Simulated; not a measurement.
Structure: an ordered 8-atom cell of AlBAs2 on the zincblende lattice (R3m), at its r2SCAN minimum. It is trigonal, R3m (No. 160); a = 3.695 Å, c = 36.964 Å in the conventional setting, 18.21 Å³ an atom. Around B lie 4 As at 2.08–2.23 Å; around B lie 4 As at 2.07–2.23 Å; around Al lie 4 As at 2.35–2.46 Å; around Al lie 4 As at 2.35–2.43 Å; around As lie 4 B at 2.07–2.23 Å; around As lie 3 B at 2.23 Å and 1 Al at 2.46 Å; around As lie 4 Al at 2.35–2.43 Å; around As lie 1 B at 2.08 Å and 3 Al at 2.35 Å.

```cif
data_structure
_symmetry_space_group_name_H-M 'R3m:H'
_symmetry_Int_Tables_number 160
_cell_length_a 3.6949
_cell_length_b 3.6949
_cell_length_c 36.9643
_cell_angle_alpha 90.000
_cell_angle_beta 90.000
_cell_angle_gamma 120.000
_cell_volume 437.03
loop_
_atom_site_label
_atom_site_type_symbol
_atom_site_symmetry_multiplicity
_atom_site_Wyckoff_symbol
_atom_site_fract_x
_atom_site_fract_y
_atom_site_fract_z
_atom_site_occupancy
B1 B 3 a 0.00000 0.00000 0.00389 1
B2 B 3 a 0.66667 0.33333 0.07733 1
Al1 Al 3 a 0.33333 0.66667 0.16174 1
Al2 Al 3 a 0.00000 0.00000 0.25426 1
As1 As 3 a 0.66667 0.33333 0.02143 1
As2 As 3 a 0.33333 0.66667 0.09507 1
As3 As 3 a 0.00000 0.00000 0.18863 1
As4 As 3 a 0.66667 0.33333 0.28099 1
```

4 runs of a PAW code on this cell differ in the functional (and in the settings that go with it). Levels are in eV from each run's valence top; v1 is the last filled band, c1 the first empty one.

Run A, mean stress +1.9 GPa (compression positive):
```
point     v2     v1    c1    c2
    Γ   0.00   0.00  0.62  0.97
    T  -0.07  -0.07  0.61  1.14
   H₂  -2.93  -2.63  1.79  2.03
    L  -1.92  -1.41  0.89  1.30
   S₀  -2.98  -2.60  1.72  2.23
    F  -1.88  -1.28  0.67  1.02
```

Run B, mean stress -0.2 GPa (compression positive):
```
point     v2     v1    c1    c2
    Γ   0.00   0.00  1.39  1.81
    T  -0.07  -0.07  1.38  1.99
   H₂  -3.15  -2.82  2.48  2.75
    L  -2.10  -1.54  1.57  1.97
   S₀  -3.20  -2.79  2.41  2.95
    F  -2.00  -1.40  1.31  1.70
```

Run C, mean stress 0.0 GPa (compression positive):
```
point     v2     v1    c1    c2
    Γ   0.00   0.00  0.87  1.27
    T  -0.07  -0.07  0.86  1.43
   H₂  -3.03  -2.72  2.12  2.39
    L  -2.00  -1.47  1.15  1.63
   S₀  -3.09  -2.69  2.06  2.59
    F  -1.94  -1.34  0.99  1.28
```

Run D, mean stress -0.3 GPa (compression positive):
```
point     v2     v1    c1    c2
    Γ   0.00   0.00  2.08  2.50
    T  -0.07  -0.07  2.08  2.68
   H₂  -3.18  -2.85  3.16  3.44
    L  -2.13  -1.56  2.27  2.66
   S₀  -3.23  -2.81  3.09  3.64
    F  -2.01  -1.42  1.99  2.39
```

**Question.** Match the runs to PBE, r2SCAN, HSE06, PBE0.

**Answer.** A is PBE, B is HSE06, C is r2SCAN, D is PBE0. In order of the gap: PBE 0.61, r2SCAN 0.86, HSE06 1.31, PBE0 1.99 eV.

Simulation only: spin-unpolarised, and no claim that this is the phase found in nature.

The runs are scalar-relativistic, without spin-orbit coupling.

The program warns that its thresholds are loose for a hybrid's stress.

Wall-clock times with 8 atoms in the input: PBE band structure, 32 s; r2SCAN single point, 43 s; r2SCAN relaxation, 3 min; PBE relaxation, 3.1 min; HSE06 single point, 8.6 min; PBE0 single point, 9.1 min. They ran on 4 threads of Intel Xeon at 2.5 GHz (Skylake/Cascade Lake). Launch command: `dft run input.yaml --threads 4 --pin off --max-ram 6451MiB --backend cpu --events-out ev --progress --plain --runs-dir out`. Each time covers all that its run computed. The hosts were shared, and the program was a development build.
